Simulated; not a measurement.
Theory: DFT PBE, scalar-relativistic, plane waves, PAW. All cells share a 420 eV cutoff and Γ-centred k meshes spaced at most about 0.3 Å⁻¹ (about 0.25 or finer for metals, 2π included). No spin polarisation.

These are static total energies at zero pressure.

Task: Order these relaxed structures of La2OF2 by energy, lowest first, with the energy over the lowest of them.
1.

```cif
data_structure
_symmetry_space_group_name_H-M 'P-3m1'
_symmetry_Int_Tables_number 164
_cell_length_a 3.7689
_cell_length_b 3.7689
_cell_length_c 6.9193
_cell_angle_alpha 90.000
_cell_angle_beta 90.000
_cell_angle_gamma 120.000
_cell_volume 85.12
loop_
_atom_site_label
_atom_site_type_symbol
_atom_site_symmetry_multiplicity
_atom_site_Wyckoff_symbol
_atom_site_fract_x
_atom_site_fract_y
_atom_site_fract_z
_atom_site_occupancy
La1 La 2 d 0.66667 0.33333 0.69984 1
O1 O 1 b 0.00000 0.00000 0.50000 1
F1 F 2 d 0.66667 0.33333 0.11441 1
```

2.

```cif
data_structure
_symmetry_space_group_name_H-M 'P-3m1'
_symmetry_Int_Tables_number 164
_cell_length_a 4.1211
_cell_length_b 4.1211
_cell_length_c 6.6595
_cell_angle_alpha 90.000
_cell_angle_beta 90.000
_cell_angle_gamma 120.000
_cell_volume 97.95
loop_
_atom_site_label
_atom_site_type_symbol
_atom_site_symmetry_multiplicity
_atom_site_Wyckoff_symbol
_atom_site_fract_x
_atom_site_fract_y
_atom_site_fract_z
_atom_site_occupancy
La1 La 2 d 0.66667 0.33333 0.21285 1
O1 O 1 a 0.00000 0.00000 0.00000 1
F1 F 2 d 0.66667 0.33333 0.79391 1
```

Result: 1 (0 meV/atom), 2 (185 meV/atom). Forms: cell 1 P-3m1; cell 2 P-3m1. Counting F or O atoms around La (for each partner element, those within 1.25 times its shortest distance or 1.15 times the sum of covalent radii, where it is the nearest in units of that sum or under 1.3; a plus sign parts groups by distance over the sum of covalent radii): cell 1 has La 6+1; cell 2 has La 7. Both come from invented guesses.

Cells relaxed within their symmetry can be saddle points. Some candidate types were left out of the draw beforehand, so a known form may be missing.
